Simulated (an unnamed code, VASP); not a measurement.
## Te2Pt: VASP beside the unnamed code

```
CELL_PARAMETERS angstrom
3.97330 0.00000 0.00000
-1.98665 3.44098 0.00000
0.00000 0.00000 32.00000
ATOMIC_POSITIONS crystal
Pt 0.00000 0.00000 0.50000
Te 0.33333 0.66667 0.54401
Te 0.66667 0.33333 0.45599
```

The cell was built by a generator and needn't be a form met in nature.

Alike in both runs: functional PBE; dispersion D3(BJ); k mesh 9 × 9 × 1; occupations gaussian, width 0.02 eV; no spin polarisation.

The unnamed code relaxed the structure, and its values are those at the end. VASP's run is a single point on that final structure, the one shown.

|  | VASP | unnamed code |
| --- | --- | --- |
| version | VASP 6.6.1 | unnamed code |
| potentials or method | VASP PAW PBE potentials, release 64 (Pt, Te) | scalar-relativistic, plane waves, PAW |
| plane-wave cutoff (eV) | 520 | 420 |
| valence electrons in the cell | 22 | 50 |

```csv
,VASP,unnamed code,unnamed code less VASP
gap on the k mesh at the Fermi level (eV),0.67,0.68,+0.005
least direct gap on the mesh (eV),1.15,1.17,+0.018
rms of the force components (eV/Å),0.010,0.000,-0.0098
```

The functional is the same, so the differences come from potentials, cutoffs and numerics. The two sets of potentials don't hold the same shells in valence.

Caveats: spin-orbit coupling is left out, which moves the levels of the heavy elements.
